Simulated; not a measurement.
Space group I4_1/amd:1 (No. 141). a = 4.976 Å, b = 4.976 Å, c = 6.892 Å, α = 90.00°, β = 90.00°, γ = 90.00°
| atom | site | symmetry | x | y | z |
| --- | --- | --- | --- | --- | --- |
| Sn | 4a | -4m2 | 0.0000 | 0.5000 | 0.2500 |
| H | 8e | 2mm. | 0.0000 | 0.0000 | 0.4447 |

Equation of state of this SnH₂ structure (not necessarily the ground state), with shape and atoms relaxed at each volume where symmetry leaves them free. The calculation used DFT PBE, scalar-relativistic, plane waves, PAW.

Settings: cutoff 420 eV, Γ-centred mesh 10×10×10 on the computed 6-atom cell, Gaussian smearing of 0.01 eV; no spin polarisation.

```json
{"V (Å³/atom)": "12.515", "E − E(largest V) (meV/atom)": "13.65", "P (GPa)": "5.27", "gap on mesh (eV)": "0.02"}
{"V (Å³/atom)": "12.942", "E − E(largest V) (meV/atom)": "1.92", "P (GPa)": "3.58", "gap on mesh (eV)": "0.03"}
{"V (Å³/atom)": "13.369", "E − E(largest V) (meV/atom)": "-5.67", "P (GPa)": "2.17", "gap on mesh (eV)": "0.03"}
{"V (Å³/atom)": "13.795", "E − E(largest V) (meV/atom)": "-9.83", "P (GPa)": "0.99", "gap on mesh (eV)": "0.04"}
{"V (Å³/atom)": "14.222", "E − E(largest V) (meV/atom)": "-11.10", "P (GPa)": "0.00", "gap on mesh (eV)": "0.04"}
{"V (Å³/atom)": "14.648", "E − E(largest V) (meV/atom)": "-9.95", "P (GPa)": "-0.83", "gap on mesh (eV)": "0.02"}
{"V (Å³/atom)": "15.075", "E − E(largest V) (meV/atom)": "-6.79", "P (GPa)": "-1.52", "gap on mesh (eV)": "0.00"}
{"V (Å³/atom)": "15.644", "E − E(largest V) (meV/atom)": "0.00", "P (GPa)": "-2.27", "gap on mesh (eV)": "0.00"}
```

**Question.** Fit a third-order Birch–Murnaghan equation, E = E0 + (9V0B0/16)·[(x − 1)³B0' + (x − 1)²(6 − 4x)] with x = (V0/V)^(2/3), to E(V).

**Answer.** V0 = 14.22 Å³/atom, B0 = 30 GPa, B0' = 4.9.

The cell was found from a structure generator's guess, not taken from experiment.

Run times: of two of the runs behind this (PBE cell relaxation; inputs of 6 atoms), the shorter took 13 s of wall time and the longer 45 s, on one thread of Arm Neoverse V1. Launch command: `dft run input.yaml --threads 1 --pin off --max-ram 2560MiB --backend cpu --events-out ev --progress --plain --runs-dir out`. The hosts were shared with other jobs. The program was a development build.
